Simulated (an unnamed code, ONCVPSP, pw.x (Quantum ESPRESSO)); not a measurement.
Ru: does the ONCV potential hold in the solid?

ONCVPSP 4.0.1.1 (patched build) input, shortened (lines: element, Z, core and valence counts, functional; n l f; lmax; l rc ep ncon nbas qcut; lloc lpopt rc5 dvloc0; l nproj debl; icmod fcfact rcfact), PBEsol, scalar-relativistic:

```
  Ru 44.00    6    5  -116133      upf
    1    0    2.00
    2    0    2.00
    2    1    6.00
    3    0    2.00
    3    1    6.00
    3    2   10.00
    4    0    2.00
    4    1    6.00
    4    2    7.00
    5    0    0.50
    5    1    0.50
    2
    0    1.85    0.00    5    9    6.50
    1    1.50    0.00    4    7   11.40
    2    2.20    0.00    4    8    8.20
    4    5    1.45   -1.00
    0    3    1.00
    1    2    3.50
    2    1    3.00
    0    0.00    0.00
```

Atomic tests: cutoffs needed: 37 Ha and 45 Ha (the cutoffs (Ha) at which the residual kinetic energy of the hardest occupied pseudo-wave falls to 1 and 0.1 mHa per electron); ghost test: no bound ghost flagged; GHOST(+) flagged for s at 424.1 eV; configuration tests: 2 of 4 tests not solved or not reliable.

Crystal test: fcc Ru in pw.x 7.5, no spin, 15³ k-points, Fermi–Dirac smearing 0.01 Ry, cutoffs 105/420 Ry. The reference is all-electron LAPW (unnamed code) with the same functional, mesh and smearing; V0 and B0 come from Birch–Murnaghan fits to the pressures at five volumes. Errors are pseudo minus all-electron; Δ is the rms difference of the E(V) curves that follow from these fits, minima aligned, over ±6 % about the mean V0. Mesh and smearing are coarse, so the numbers serve the comparison and aren't converged zero-temperature values; the lattice is a test structure that the element need not adopt.

All-electron: a0 = 3.770 Å (V0 = 13.40 Å³/atom), B0 = 338.1 GPa.

Problem. How far does the potential miss the all-electron equation of state?

Solution. mean pressure error (GPa): +1.01; a0 (Å): 3.774; a0 error (%): +0.09; B0 error (%): +0.1; Δ (meV/atom): 2.9. Atomic configuration tests: 2 of 4 tests not solved or not reliable.

| V (Å³/atom) | P all-electron (GPa) | P pseudo (GPa) |
| --- | --- | --- |
| 12.682 | 21.13 | 22.42 |
| 13.016 | 10.45 | 11.57 |
| 13.350 | 1.19 | 2.18 |
| 13.684 | -6.81 | -5.95 |
| 14.018 | -13.74 | -12.98 |

Problem. At the middle volume, how do free energy and pressure move when the wave cutoff is lowered (ecutrho kept at four times it)?

Solution.

```
cutoff (Ry)  shift of F (meV/atom)  shift of P (GPa)
         47                +2207.8            -63.38
         63                 +501.1            -26.61
         84                  +36.5             -3.35
```

The run at the middle volume (120 k-points, 8 iterations) took about 14 s on one core of a shared host (AMD EPYC 9R45 96-Core Processor, 96 threads, 376 GiB, load 28).
